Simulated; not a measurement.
## Levels of theory for CdI2 (CdCl2 type)

All numbers come from an electronic-structure code. Simulation only: non-magnetic, and no claim that this is the phase found in nature.

The cell is CdI2 (CdCl2 type); cell and atoms were relaxed with r2SCAN+rVV10. Space group R-3m (No. 166), trigonal; a = 4.251 Å, c = 20.679 Å in the conventional setting, 35.95 Å³ an atom. Cd is surrounded by 6 I at 2.99 Å; I is surrounded by 3 Cd at 2.99 Å.

```cif
data_structure
_symmetry_space_group_name_H-M 'R-3m:H'
_symmetry_Int_Tables_number 166
_cell_length_a 4.2505
_cell_length_b 4.2505
_cell_length_c 20.6789
_cell_angle_alpha 90.000
_cell_angle_beta 90.000
_cell_angle_gamma 120.000
_cell_volume 323.55
loop_
_atom_site_label
_atom_site_type_symbol
_atom_site_symmetry_multiplicity
_atom_site_Wyckoff_symbol
_atom_site_fract_x
_atom_site_fract_y
_atom_site_fract_z
_atom_site_occupancy
Cd1 Cd 3 a 0.00000 0.00000 0.00000 1
I1 I 6 c 0.00000 0.00000 0.25034 1
```

Relaxed lattice by functional, symmetry kept:
```csv
functional,k mesh,a (Å),c (Å),volume (Å³/atom)
PBE-D3(BJ),6×6×6,4.247,20.529,35.63
r2SCAN+rVV10,6×6×6,4.251,20.679,35.95
PBE-D4,6×6×6,4.242,20.516,35.53
```

Gaps on the r2SCAN+rVV10 cell, each the least over its mesh and the special points:

| level | k mesh | gap (eV) | kind | edges | least direct gap (eV) | rough cost |
| --- | --- | --- | --- | --- | --- | --- |
| LDA | 8×8×8 | 1.87 | indirect | (-0.005, 0.156, -0.161) → F | 1.98 | 14 core-seconds |
| PBE | 8×8×8 | 2.07 | indirect | Γ–S₀ (0.50) → F | 2.18 | 20 core-seconds |
| PBE+SOC | 8×8×8 | 1.78 | indirect | T → F | 1.88 | 2.1 core-minutes |
| r2SCAN | 8×8×8 | 2.50 | indirect | (-0.005, 0.156, -0.161) → F | 2.62 | 29 core-seconds |
| G0W0@PBE (321 empty bands, 120 eV, 4×4×4) | 4×4×4 | 3.22 | – | T → F (mesh) | – | 13 core-minutes |

PBE: smearing of 0.02 eV; the others have fixed occupations.
Wave cutoffs: 420 eV, 500 eV (r2SCAN).
Points off the special ones are mesh points or PBE's searched band edges, reused at the other levels.
The G0W0 gap is PBE's gap over the path plus the quasiparticle shift read on the mesh. G0W0 here is at a finite number of bands, screening cutoff and k mesh, not at the basis limit.
Costs come from shared machines and give only the order; PBE's includes the band path. The runs had 2 threads of Intel(R) Xeon(R) Processor @ 2.70GHz (shared host).

r2SCAN gives an indirect gap of 2.50 eV, from k = (-0.005, 0.156, -0.161) to F; the least direct gap is 2.62 eV at F. Spin-orbit coupling changes the PBE gap by -0.30 eV, to 1.78 eV.

For gaps to 0.1 eV, spin-orbit coupling (up to 0.30 eV here) has to be included. Among these functionals the gap stays indirect.

PBE (ground state on 6×6×6): ε∞: 5.54 along x and y, 4.56 along z. Born charges, averaged over directions: Cd +2.51, I -1.26 e.

Only the levels marked +SOC include spin-orbit coupling.

Coordinates of k points refer to the reciprocal vectors of the primitive cell of the runs.

With a shallow d shell on the cation, G0W0 converges slowly in bands and cutoff, so these values are in doubt.
